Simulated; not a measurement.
## Is this Zn₃Cd₂S₅ stable against decomposition?

Computed with an electronic-structure code, DFT PBE, scalar-relativistic, plane waves, PAW. Settings: cutoff 420 eV, Γ-centred meshes spaced at most about 0.3 Å⁻¹ (2π included), Gaussian smearing. No spin polarisation.

The zero of energy is the elements' standard structures at the same level; no fitted shifts are applied.

All energies are static (0 K, no zero-point motion). The reference form of S is held partly by dispersion forces, which this level lacks.

The competitors are the elements and 10 reference phases of this chemical system (from databases or known types, among them Cd2S, CdS, CdS2, Zn3Cd, Zn3CdS4, ZnCd3S4, ZnCdS2, ZnS), relaxed at the same level; other known phases may be missing.

The candidate was reached from: Zn and Cd ordered on zinc blende sites.

```yaml
crystal:
  lattice:
    - [-1.98155, 1.98155, 14.23515]
    - [1.98155, -1.98155, 14.23515]
    - [1.98155, 1.98155, -14.23515]
  atoms:
    - { symbol: Zn, position: [0.45382, 0.95382, 0.50000] }
    - { symbol: Zn, position: [0.04618, 0.54618, 0.50000] }
    - { symbol: Zn, position: [0.25000, 0.75000, 0.50000] }
    - { symbol: Cd, position: [0.64807, 0.14807, 0.50000] }
    - { symbol: Cd, position: [0.85193, 0.35193, 0.50000] }
    - { symbol: S, position: [0.79587, 0.79587, 0.00000] }
    - { symbol: S, position: [0.40797, 0.40797, 0.00000] }
    - { symbol: S, position: [0.00000, 0.00000, 0.00000] }
    - { symbol: S, position: [0.59203, 0.59203, 0.00000] }
    - { symbol: S, position: [0.20413, 0.20413, 0.00000] }
```

Problem. Is it stable, and against what?

Solution. Not stable. Its formation energy is -0.741 eV/atom. The lowest competing mixture at this composition is this:

| phase | space group | source | share of atoms | ΔE_f (eV/atom) |
| --- | --- | --- | --- | --- |
| CdS | P6_3mc (No. 186) | COD | 0.4000 | -0.660 |
| ZnS | F-43m (No. 216) | COD | 0.6000 | -0.822 |

The mixture lies at -0.757 eV/atom, and the candidate lies 16 meV/atom above it. The candidate matches no cell in the subsets of the Crystallography Open Database and the Materials Project at hand. That margin is within the range where metastable phases are often made. Whether it is a true minimum wasn't tested by phonons.
